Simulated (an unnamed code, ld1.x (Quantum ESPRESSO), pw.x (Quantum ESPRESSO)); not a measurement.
**Equation-of-state test of one TM potential (Cr)**

- Element: chromium
- Generator: ld1.x (Quantum ESPRESSO) 7.5
- Type: norm-conserving Troullier–Martins (Kleinman–Bylander form)
- Functional: PBE
- Relativity: scalar-relativistic
- Frozen core: [Ar]
- Valence charge: 6
- Reference configuration: 3d5 4s1 4p0
- Partial waves: 4p (bound, empty): rc 3.90 bohr; 3d (bound): rc 2.25 bohr; 4s (bound): rc 1.90 bohr
- Local potential: the s channel
- Core correction: Bessel-smoothed model core inside 1.25 bohr

Crystal test: fcc Cr in pw.x 7.5, no spin, 15³ k-points, Fermi–Dirac smearing 0.01 Ry, cutoffs 100/400 Ry. The reference is all-electron LAPW (unnamed code) with the same functional, mesh and smearing; V0 and B0 come from Birch–Murnaghan fits to the pressures at five volumes. Errors are pseudo minus all-electron; Δ is the rms difference of the E(V) curves that follow from these fits, minima aligned, over ±6 % about the mean V0. Mesh and smearing are coarse, so the numbers serve the comparison and aren't converged zero-temperature values; the lattice is a test structure that the element need not adopt. Spin polarisation and strong correlation are left out, which matters for this element.

```tsv
V (Å³/atom)	P all-electron (GPa)	P pseudo (GPa)
11.350	12.72	29.82
11.648	5.67	21.37
11.947	-0.53	13.90
12.246	-5.97	7.28
12.544	-10.76	1.43
```

All-electron: a0 = 3.626 Å (V0 = 11.92 Å³/atom), B0 = 234.3 GPa.

Pseudopotential: mean pressure error (GPa): +14.53. The pressure does not cross zero within the volumes sampled, so no fit is given. The largest radius (3.90 bohr) exceeds half the bond length (2.42 bohr), so the spheres overlap, which is one possible source of error among others. This is a poor potential for the solid.

At the middle volume, how do free energy and pressure move when the wave cutoff is lowered (ecutrho kept at four times it)?

```json
{"cutoff (Ry)": "45", "shift of F (meV/atom)": "+306.5", "shift of P (GPa)": "-31.38"}
{"cutoff (Ry)": "60", "shift of F (meV/atom)": "+13.8", "shift of P (GPa)": "-0.24"}
{"cutoff (Ry)": "80", "shift of F (meV/atom)": "+7.8", "shift of P (GPa)": "-0.17"}
```

Input at the middle volume:

```
&control
  calculation='scf', prefix='x', pseudo_dir='./', outdir='./tmp', tstress=.true., disk_io='low'
/
&system
  ibrav=0, nat=1, ntyp=1, ecutwfc=100, ecutrho=400, nbnd=10,
  occupations='smearing', smearing='fd', degauss=0.01
/
&electrons
  conv_thr=1e-09, mixing_beta=0.4, electron_maxstep=70
/
ATOMIC_SPECIES
Cr 1.0 Cr.UPF
CELL_PARAMETERS angstrom
  0.00000000 1.81444144 1.81444144
  1.81444144 0.00000000 1.81444144
  1.81444144 1.81444144 0.00000000
ATOMIC_POSITIONS crystal
Cr 0.0000 0.0000 0.0000
K_POINTS automatic
15 15 15 0 0 0
```

```bash
pw.x < Cr.scf.in > Cr.scf.out
```

Lines of the output:

```
Message from routine setup:
     using ibrav=0 with symmetry is DISCOURAGED, use correct ibrav instead
     lattice parameter (alat)  =       4.8491  a.u.
     unit-cell volume          =      80.6224 (a.u.)^3
     number of electrons       =         6.00
     number of Kohn-Sham states=           10
     kinetic-energy cutoff     =     100.0000  Ry
     charge density cutoff     =     400.0000  Ry
     scf convergence threshold =      1.0E-09
     Exchange-correlation= PBE
     number of k points=   120  Fermi-Dirac smearing, width (Ry)=  0.0100
     iteration #  1     ecut=   100.00 Ry     beta= 0.40
     total energy              =     -36.72437978 Ry
     estimated scf accuracy    <       0.25542384 Ry
     iteration #  2     ecut=   100.00 Ry     beta= 0.40
     total energy              =     -36.75284780 Ry
     estimated scf accuracy    <       0.00863790 Ry
     iteration #  3     ecut=   100.00 Ry     beta= 0.40
     total energy              =     -36.75487630 Ry
     estimated scf accuracy    <       0.00039713 Ry
     iteration #  4     ecut=   100.00 Ry     beta= 0.40
     total energy              =     -36.75495049 Ry
     estimated scf accuracy    <       0.00009677 Ry
     iteration #  5     ecut=   100.00 Ry     beta= 0.40
     total energy              =     -36.75496316 Ry
     estimated scf accuracy    <       0.00000423 Ry
     iteration #  6     ecut=   100.00 Ry     beta= 0.40
     total energy              =     -36.75496342 Ry
     estimated scf accuracy    <       0.00000099 Ry
     iteration #  7     ecut=   100.00 Ry     beta= 0.40
     total energy              =     -36.75496377 Ry
     estimated scf accuracy    <       0.00000016 Ry
     iteration #  8     ecut=   100.00 Ry     beta= 0.40
     the Fermi energy is    13.2588 ev
!    total energy              =     -36.75496380 Ry
     estimated scf accuracy    <          4.5E-10 Ry
     smearing contrib. (-TS)   =      -0.00760405 Ry
     The total energy is F=E-TS. E is the sum of the following terms:
     one-electron contribution =      10.46131292 Ry
     hartree contribution      =       1.46047266 Ry
     xc contribution           =     -24.60020573 Ry
     ewald contribution        =     -24.06893961 Ry
     convergence has been achieved in   8 iterations
          total   stress  (Ry/bohr**3)                   (kbar)     P=      139.02
```

The run at the middle volume (120 k-points, 8 iterations) took about 10 s on one core of a shared host (Neoverse-V2, 96 threads, 742 GiB, load 23).
